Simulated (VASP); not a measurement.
# Ti7N8 (a cell with a defect) in VASP: relaxation of cell and atoms with PBE

Aim: the relaxation of cell and atoms of Ti7N8 (a cell with a defect) with PBE.

Everything below comes from runs of VASP 6.6.1. Logs are shortened: lines on timing, memory, paths and dates and some standing lists are left out, and cuts for length are marked.

**1. The structure**

The cell holds a defect, 15 atoms: a = 5.996 Å, b = 5.996 Å, c = 5.996 Å, α = 60.00°, β = 60.00°, γ = 60.00°.

The cell was built by a generator and needn't be a form met in nature.

**2. Relaxation of cell and atoms, PBE**

The input, INCAR:

```
SYSTEM = Ti7N8
PREC = Accurate
ENCUT = 600
EDIFF = 1E-7
ISMEAR = 1
SIGMA = 0.2
LREAL = .FALSE.
LASPH = .TRUE.
NELM = 60
ALGO = Normal
ISIF = 3
LWAVE = .FALSE.
LCHARG = .FALSE.
GGA = PE
IBRION = 2
NSW = 60
EDIFFG = -0.02
KPAR = 8
```

The input, KPOINTS:

```
regular mesh
0
G
  8 8 8
  0 0 0
```

The input, POSCAR:

```
Ti7N8
1.0
    0.0000000000      4.2400000000      4.2400000000
    4.2400000000      0.0000000000      4.2400000000
    4.2400000000      4.2400000000      0.0000000000
Ti N
7 8
Direct
    0.0000000000      0.0000000000      0.5000000000
    0.0000000000      0.5000000000      0.0000000000
    1.0000000000      0.5000000000      0.5000000000
    0.5000000000      0.0000000000      0.0000000000
    0.5000000000      1.0000000000      0.5000000000
    0.5000000000      0.5000000000      0.0000000000
    0.5000000000      0.5000000000      0.5000000000
    0.2500000000      0.2500000000      0.2500000000
    0.2500000000      0.2500000000      0.7500000000
    0.2500000000      0.7500000000      0.2500000000
    0.2500000000      0.7500000000      0.7500000000
    0.7500000000      0.2500000000      0.2500000000
    0.7500000000      0.2500000000      0.7500000000
    0.7500000000      0.7500000000      0.2500000000
    0.7500000000      0.7500000000      0.7500000000
```

Potentials or basis: VASP PAW PBE potentials, release 64 (Ti_sv, N).

Run with:

```bash
$ cat potpaw_PBE.64/Ti_sv/POTCAR potpaw_PBE.64/N/POTCAR > POTCAR
$ mpirun -np 8 vasp_std > vasp.out
```

OUTCAR:

```text
SYSTEM = Ti7N8
   PREC = Accurate
   ENCUT = 600
   EDIFF = 1E-7
   ISMEAR = 1
   LREAL = .FALSE.
   LASPH = .TRUE.
   NELM = 60
   ISIF = 3
   GGA = PE
   IBRION = 2
   NSW = 60
   EDIFFG = -0.02

 ion  position               nearest neighbor table
   1  0.000  0.000  0.500-   8 2.12  10 2.12  11 2.12  12 2.12  13 2.12  15 2.12
   2  0.000  0.500  0.000-   8 2.12   9 2.12  11 2.12  12 2.12  14 2.12  15 2.12
   3  0.000  0.500  0.500-   8 2.12   9 2.12  10 2.12  13 2.12  14 2.12  15 2.12
   4  0.500  0.000  0.000-   8 2.12   9 2.12  10 2.12  13 2.12  14 2.12  15 2.12
   5  0.500  0.000  0.500-   8 2.12   9 2.12  11 2.12  12 2.12  14 2.12  15 2.12
   6  0.500  0.500  0.000-   8 2.12  10 2.12  11 2.12  12 2.12  13 2.12  15 2.12
   7  0.500  0.500  0.500-   9 2.12  10 2.12  11 2.12  12 2.12  13 2.12  14 2.12
   8  0.250  0.250  0.250-   1 2.12   2 2.12   3 2.12   4 2.12   5 2.12   6 2.12
   9  0.250  0.250  0.750-   2 2.12   3 2.12   4 2.12   5 2.12   7 2.12
  10  0.250  0.750  0.250-   1 2.12   3 2.12   4 2.12   6 2.12   7 2.12
  11  0.250  0.750  0.750-   1 2.12   2 2.12   5 2.12   6 2.12   7 2.12
  12  0.750  0.250  0.250-   1 2.12   2 2.12   5 2.12   6 2.12   7 2.12
  13  0.750  0.250  0.750-   1 2.12   3 2.12   4 2.12   6 2.12   7 2.12
  14  0.750  0.750  0.250-   2 2.12   3 2.12   4 2.12   5 2.12   7 2.12
  15  0.750  0.750  0.750-   1 2.12   2 2.12   3 2.12   4 2.12   5 2.12   6 2.12

  LATTYP: Found a face centered cubic cell.
 ALAT       =     8.4800000000

  Lattice vectors:

 A1 = (   0.0000000000,   4.2400000000,   4.2400000000)
 A2 = (   4.2400000000,   0.0000000000,   4.2400000000)
 A3 = (   4.2400000000,   4.2400000000,   0.0000000000)

Analysis of symmetry for initial positions (statically):
=====================================================================
 Subroutine PRICEL returns:
 Original cell was already a primitive cell.

 Routine SETGRP: Setting up the symmetry group for a
 face centered cubic supercell.

 Subroutine GETGRP returns: Found 48 space group operations
 (whereof 48 operations were pure point group operations)
 out of a pool of 48 trial point group operations.

The static configuration has the point symmetry O_h .

Analysis of symmetry for dynamics (positions and initial velocities):
=====================================================================
 Subroutine PRICEL returns:
 Original cell was already a primitive cell.

 Routine SETGRP: Setting up the symmetry group for a
 face centered cubic supercell.

 Subroutine GETGRP returns: Found 48 space group operations
 (whereof 48 operations were pure point group operations)
 out of a pool of 48 trial point group operations.

The dynamic configuration has the point symmetry O_h .

 Subroutine INISYM returns: Found 48 space group operations
 (whereof 48 operations are pure point group operations),
 and found     1 'primitive' translations

----------------------------------------------------------------------------------------

                                     Primitive cell

  volume of cell :     152.4500

  direct lattice vectors                    reciprocal lattice vectors
     0.000000000  4.240000000  4.240000000    -0.117924528  0.117924528  0.117924528
     4.240000000  0.000000000  4.240000000     0.117924528 -0.117924528  0.117924528
     4.240000000  4.240000000  0.000000000     0.117924528  0.117924528 -0.117924528

  length of vectors
     5.996265504  5.996265504  5.996265504     0.204251274  0.204251274  0.204251274

  position of ions in fractional coordinates (direct lattice)
     0.000000000  0.000000000  0.500000000
     0.000000000  0.500000000  0.000000000
     0.000000000  0.500000000  0.500000000
     0.500000000  0.000000000  0.000000000
     0.500000000  0.000000000  0.500000000
     0.500000000  0.500000000  0.000000000
     0.500000000  0.500000000  0.500000000
     0.250000000  0.250000000  0.250000000
     0.250000000  0.250000000  0.750000000
     0.250000000  0.750000000  0.250000000
     0.250000000  0.750000000  0.750000000
     0.750000000  0.250000000  0.250000000
     0.750000000  0.250000000  0.750000000
     0.750000000  0.750000000  0.250000000
     0.750000000  0.750000000  0.750000000

  ion indices of the primitive-cell ions
   primitive index   ion index
                 1           1
                 2           2
                 3           3
                 4           4
                 5           5
                 6           6
                 7           7
                 8           8
                 9           9
                10          10
                11          11
                12          12
                13          13
                14          14
                15          15

----------------------------------------------------------------------------------------

 KPOINTS: regular mesh

Automatic generation of k-mesh.
 Grid dimensions read from file:
 generate k-points for:    8    8    8

 Generating k-lattice:

  Cartesian coordinates                     Fractional coordinates (reciprocal lattice)
    -0.014740566  0.014740566  0.014740566     0.125000000  0.000000000  0.000000000
     0.014740566 -0.014740566  0.014740566     0.000000000  0.125000000  0.000000000
     0.014740566  0.014740566 -0.014740566     0.000000000  0.000000000  0.125000000

  Length of vectors
     0.025531409  0.025531409  0.025531409

  Shift w.r.t. Gamma in fractional coordinates (k-lattice)
     0.000000000  0.000000000  0.000000000

 Subroutine IBZKPT returns following result:
 ===========================================

 Found     29 irreducible k-points:

 Following reciprocal coordinates:
            Coordinates               Weight
  0.000000  0.000000  0.000000      1.000000
  0.125000  0.000000  0.000000      8.000000
  0.250000  0.000000  0.000000      8.000000
  0.375000  0.000000  0.000000      8.000000
  0.500000  0.000000  0.000000      4.000000
  0.125000  0.125000  0.000000      6.000000
[... 16 lines left out ...]
  0.500000  0.250000  0.125000     48.000000
 -0.375000  0.250000  0.125000     24.000000
 [... further k-points ...]
   k-points           NKPTS =     29   k-points in BZ     NKDIM =     29   number of bands    NBANDS=     74
   number of dos      NEDOS =    301   number of ions     NIONS =     15
   total plane-waves  NPLWV = 110592
   dimension x,y,z NGX =    48 NGY =   48 NGZ =   48
   dimension x,y,z NGXF=    96 NGYF=   96 NGZF=   96
   ions per type =               7   8
   NGX,Y,Z   is equivalent  to a cutoff of  13.31, 13.31, 13.31 a.u.
   NGXF,Y,Z  is equivalent  to a cutoff of  26.62, 26.62, 26.62 a.u.
 SYSTEM =  Ti7N8
   PREC   = accura    normal or accurate (medium, high low for compatibility)
   ISTART =      0    job   : 0-new  1-cont  2-samecut
   ICHARG =      2    charge: 1-file 2-atom 10-const
   ISPIN  =      1    spin polarized calculation?
   LNONCOLLINEAR =      F non collinear calculations
   LSORBIT =      F    spin-orbit coupling
   LASPH  =      T    aspherical Exc in radial PAW
   ENCUT  =  600.0 eV  44.10 Ry    6.64 a.u.  11.98 11.98 11.98*2*pi/ulx,y,z
   NELM   =     60;   NELMIN=  2; NELMDL= -5     # of ELM steps
   EDIFF  = 0.1E-06   stopping-criterion for ELM
   LREAL  =      F    real-space projection
   EDIFFG = -.2E-01   stopping-criterion for IOM
   NSW    =     60    number of steps for IOM
   IBRION =      2    ionic relax: 0-MD 1-quasi-New 2-CG
   NFREE  =      1    steps in history (QN), initial steepest desc. (CG)
   ISIF   =      3    stress and relaxation
   ISYM   =      2    0-nonsym 1-usesym 2-fastsym
   POTIM  = 0.5000    time-step for ionic-motion
   TEBEG  =    0.0;   TEEND  =   0.0 temperature during run
   PSTRESS=    0.0 pullay stress
   NELECT =     124.0000    total number of electrons
   NUPDOWN=      -1.0000    fix difference up-down
   EMIN   =  10.00;   EMAX   =-10.00  energy-range for DOS
   EFERMI =   0.00;   METHOD = LEGACY
   ISMEAR =     1;   SIGMA  =   0.20  broadening in eV -4-tet -1-fermi 0-gaus
   EFERMI_NEDOS =   21; number of points for ismear=-14 and -15
   IALGO  =     38    algorithm
   IMIX   =      4    mixing-type and parameters
     AMIX     =   0.40;   BMIX     =  1.00
     AMIX_MAG =   1.60;   BMIX_MAG =  1.00
  volume/ion in A,a.u.               =      10.16        68.59
  Fermi-wavevector in a.u.,A,eV,Ry     =   1.528174  2.887831 31.773910  2.335316
  Thomas-Fermi vector in A             =   2.635969
   LORBIT       =      0    0 simple, 1 ext, 2 COOP (PROOUT), +10 PAW based schemes
   GGA     = PE    functional components
   LHFCALC =     F    Hartree Fock is set to
   AEXX    =    0.0000 exact exchange contribution
   IVDW    =     0    specifies the selected vdW correction
   LEPSILON=     F    determine dielectric tensor
   LRPA    =     F    only Hartree local field effects (RPA)
 conjugate gradient relaxation of ions
 non-spin polarized calculation
 Methfessel and Paxton  Order N= 1 SIGMA  =   0.20
  energy-cutoff  :      600.00
  volume of cell :      152.45
 maximum number of plane-waves:      5120
   NGX = 23   NGY = 23   NGZ = 23

--------------------------------------- Ionic step        1  -------------------------------------------

 number of electron     124.0000010 magnetization

 Free energy of the ion-electron system (eV)
  ---------------------------------------------------
  ext. energy  EPLUGINS =         0.00000000
  ---------------------------------------------------
  free energy    TOTEN  =      -145.47550200 eV

  energy without entropy =     -145.49092523  energy(sigma->0) =     -145.48064308

------------------------ aborting loop because EDIFF is reached ----------------------------------------

  FORCE on cell =-STRESS in cart. coord.  units (eV):
  Direction    XX          YY          ZZ          XY          YZ          ZX
  --------------------------------------------------------------------------------------
  -------------------------------------------------------------------------------------
  Total       -6.0338422     -6.0338422     -6.0338422     -0.0000000      0.0000000     -0.0000000
  in kB      -63.4128047    -63.4128047    -63.4128047     -0.0000000      0.0000000     -0.0000000
  external PRESSURE =     -63.4128047 kB  Pullay stress =       0.0000000 kB
[... 34 lines left out ...]
  energy  without entropy=     -145.4909252290  energy(sigma->0) =     -145.48064308

--------------------------------------- Ionic step        2  -------------------------------------------

 number of electron     123.9999978 magnetization

 E-fermi :  10.3257     XC(G=0): -12.7341

 val. band max:       10.3100154206   @ k =   0.5000   0.0000   0.0000
 cond. band min:      10.3486244615   @ k =  -0.3750   0.2500   0.0000
 fundamental gap:      0.0386090410
 Fermi energy:        10.3257097213

 k-point     1 :       0.0000    0.0000    0.0000
  band No.  band energies     occupation
      1     -47.4379      2.00000
      2     -47.3473      2.00000
      3     -47.3473      2.00000
      4     -47.3473      2.00000
      5     -47.3081      2.00000
      6     -47.3081      2.00000
[... 1983 lines left out ...]
  energy  without entropy=     -145.7103668243  energy(sigma->0) =     -145.70463446

--------------------------------------- Ionic step        5  -------------------------------------------

 number of electron     123.9999996 magnetization

 Free energy of the ion-electron system (eV)
  ---------------------------------------------------
  ext. energy  EPLUGINS =         0.00000000
  ---------------------------------------------------
  free energy    TOTEN  =      -145.70208608 eV

  energy without entropy =     -145.71028888  energy(sigma->0) =     -145.70482034

 E-fermi :   9.7972     XC(G=0): -12.5110

 val. band max:        9.7801739951   @ k =   0.5000   0.0000   0.0000
 cond. band min:       9.8165107845   @ k =  -0.3750   0.2500   0.0000
 fundamental gap:      0.0363367894
 Fermi energy:         9.7972041347

 k-point     1 :       0.0000    0.0000    0.0000
  band No.  band energies     occupation
      1     -48.0402      2.00000
      2     -47.9658      2.00000
      3     -47.9658      2.00000
      4     -47.9658      2.00000
      5     -47.9331      2.00000
      6     -47.9331      2.00000
[... 1881 lines left out ...]
  FREE ENERGIE OF THE ION-ELECTRON SYSTEM (eV)
  ---------------------------------------------------
  free  energy   TOTEN  =      -145.7020860755 eV

  energy  without entropy=     -145.7102888760  energy(sigma->0) =     -145.70482034

 reached required accuracy - stopping structural energy minimisation
```

It took 6.3 min on 8 MPI ranks of Intel Xeon Platinum 8559C (Emerald Rapids), shared host; peak memory 0.57 GiB.

What came out:

```
Free energy                            : -145.7021 eV
Relaxed volume                         : 9.98 Å³/atom
Relaxed cell                           : a = 5.961 Å, b = 5.961 Å, c = 5.961 Å, α = 60.00°, β = 60.00°, γ = 60.00°
Space group after relaxing (to 0.05 Å) : Fm-3m (No. 225)
Energy gained by relaxing              : 15.1 meV/atom
Ionic steps                            : 5
Pressure after relaxing                : 0.1 GPa
Largest force after relaxing           : 0.009 eV/Å
Band gap on the k mesh                 : none (metal or under the smearing width)
```

Forces in eV/Å, atoms in the order of the input:
```
Ti   0.000  0.000  0.000
Ti   0.000  0.000  0.000
Ti   0.000  0.000  0.000
Ti   0.000  0.000  0.000
Ti   0.000  0.000  0.000
Ti   0.000  0.000  0.000
Ti   0.000  0.000  0.000
N    0.000  0.000  0.000
N    0.000  0.000 -0.009
N    0.000 -0.009  0.000
N    0.009  0.000  0.000
N   -0.009  0.000  0.000
N    0.000  0.009  0.000
N    0.000  0.000  0.009
N    0.000  0.000  0.000
```

Step by step:
| step | energy change (eV) | largest force (eV/Å) | pressure (GPa) | volume (Å³) |
| --- | --- | --- | --- | --- |
| 1 | 0.0000 | 1.0466 | -6.34 | 152.45 |
| 2 | -0.0136 | 0.2323 | 11.75 | 143.75 |
| 3 | -0.1761 | 0.4431 | 2.32 | 147.90 |
| 4 | -0.2263 | 0.0269 | 0.30 | 149.60 |
| 5 | -0.2266 | 0.0092 | 0.14 | 149.75 |

Final structure:
```
Ti N
1.0
     0.00000    4.21479    4.21479
     4.21479    0.00000    4.21479
     4.21479    4.21479    0.00000
Ti N
7 8
Direct
  0.00000 0.00000 0.50000
  0.00000 0.50000 0.00000
  0.00000 0.50000 0.50000
  0.50000 0.00000 0.00000
  0.50000 0.00000 0.50000
  0.50000 0.50000 0.00000
  0.50000 0.50000 0.50000
  0.25000 0.25000 0.25000
  0.25633 0.25633 0.74367
  0.25633 0.74367 0.25633
  0.25633 0.74367 0.74367
  0.74367 0.25633 0.25633
  0.74367 0.25633 0.74367
  0.74367 0.74367 0.25633
  0.75000 0.75000 0.75000
```

Levels at points of the mesh, in eV from the Fermi level:
| k point | band 60 | band 61 | band 62 | band 63 | band 64 | band 65 |
| --- | --- | --- | --- | --- | --- | --- |
| (0.00, 0.00, 0.00) | -2.24 | -1.13 | -1.13 | -1.13 | 0.15 | 0.15 |
| (0.50, 0.00, 0.00) | -1.89 | -0.02 | 0.10 | 0.10 | 0.15 | 0.15 |
| (0.50, 0.50, 0.00) | -2.30 | -1.79 | -0.47 | 1.06 | 1.11 | 1.24 |
